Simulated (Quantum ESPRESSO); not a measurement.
LiTiO2, 8 atoms in the cell. It takes space group R-3m (No. 166, trigonal). The conventional cell has a = 2.977 Å, b = 2.977 Å, c = 16.209 Å, α = 90.00°, β = 90.00°, γ = 120.00°. Li (site symmetry -3m) is surrounded by 6 O at 2.36 Å. Ti (site symmetry -3m) is surrounded by 6 O at 2.03 Å. O (site symmetry 3m) has 3 Ti at 2.03 Å as nearest neighbours. The cell comes from a database or a generator and needn't be the stable form of this composition.

```yaml
Program: Quantum ESPRESSO 7.5
Task: single point
Functional: LDA
Potentials_or_basis: PseudoDojo 0.5 SR PBE standard
Cutoff: 1143 eV
Density_cutoff: 4572 eV
k_mesh: 2 × 4 × 4
Occupations: gaussian, width 0.05 eV
Spin: collinear spin, antiferromagnetic start
Starting_moments: "[0.0, 1.0, 0.0, 0.0, -0.0, -1.0, -0.0, -0.0] μB"
Hubbard_terms: Ti d U = 3 eV
Hubbard_projectors: ortho-atomic
Double: 0
Start_of_the_occupations: atomic
Moments_locked: none
Magnetic_state_asked_for: afm_doubled
Form_of_the_LDA_correlation: PZ81
Formal_shell_electrons: 2 d1, 6 d1
SCF_threshold: 3.2e-07 Ry
Most_SCF_iterations: 100
Mixing_ndim: 20
Mixing_beta: 0.7
```

Potentials or basis: PseudoDojo 0.5 SR PBE standard.

Command:

```sh
$ OMP_NUM_THREADS=1 mpirun -n 2 pw.x -nk 2 -in pw.in > pw.out
```

Hardware: 2 MPI ranks on Arm Neoverse V1 (shared host).

**Question.** How long does it take, and how much memory?

**Answer.** It took 8.9 min on 2 MPI ranks on Arm Neoverse V1, with other jobs on the host, peak memory 0.7 GiB a rank. Counts: scf iterations 30, k pools 2, bands 40, k points 14, g dense 58217.
